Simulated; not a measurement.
This input for TeO2 in the fluorite structure was spoiled on purpose:

```yaml
crystal:
  lattice:
    - [0.0, 2.6928989126, 2.6928989126]
    - [2.6928989126, 0.0, 2.6928989126]
    - [2.6928989126, 2.6928989126, 0.0]
  atoms:
    - { symbol: Te, position: [0.0, 0.0, 0.0] }
    - { symbol: O, position: [0.25, 0.25, 0.25] }
    - { symbol: O, position: [0.75, 0.75, 0.75] }
basis:
  ecutwfc: "400 K"
  ecutrho_ratio: 4
kpoints:
  mp_grid: { grid: [10, 10, 10] }
hamiltonian:
  xc: pbe
scf:
  occupations: { method: gaussian, width: 0.05 }
  max_iter: 80
output:
  forces: true
  stress: true
```

Launched as:
```sh
dft run input.yaml --threads 2 --pin off --max-ram 2662MiB --backend cpu --events-out ev --progress --plain --runs-dir out
```

Question: What is wrong with it?

Answer: A cutoff in the wrong unit. Against the sound input: basis.ecutwfc: 420 → "400 K" (the cap on iterations is only a precaution).

What the program printed:

```
Error: inconsistent input (basis.ecutwfc, kpoints): the smallest per-k basis holds n_pw = 0 plane waves (k-point 1, counted from 0 among those solved) but the deck needs at least 15 band(s) per channel, and no run solves more bands than the smallest per-k basis has plane waves; raise basis.ecutwfc until the smallest per-k basis, which caps the automatic band count, holds at least 15 plane waves
```

The input was refused before any iteration. It ran for 0.06 s on 2 threads of Arm Neoverse V1, with other jobs on the host, peak memory 0.074 GiB. The run before the change (PBE, 420 eV, 10×10×10 mesh) gave:

| run | P (GPa) | gap on the mesh (eV) | cell moment (μB) | largest force component (eV/Å) |
| --- | --- | --- | --- | --- |
| sound | 0.0 | 0.82 | – | 0.000 |

This is a trial structure; measured cells of the compound in the Crystallography Open Database are in space groups Pbca, P41212.

Of that run: Semilocal functionals underestimate band gaps, commonly by a third or more.
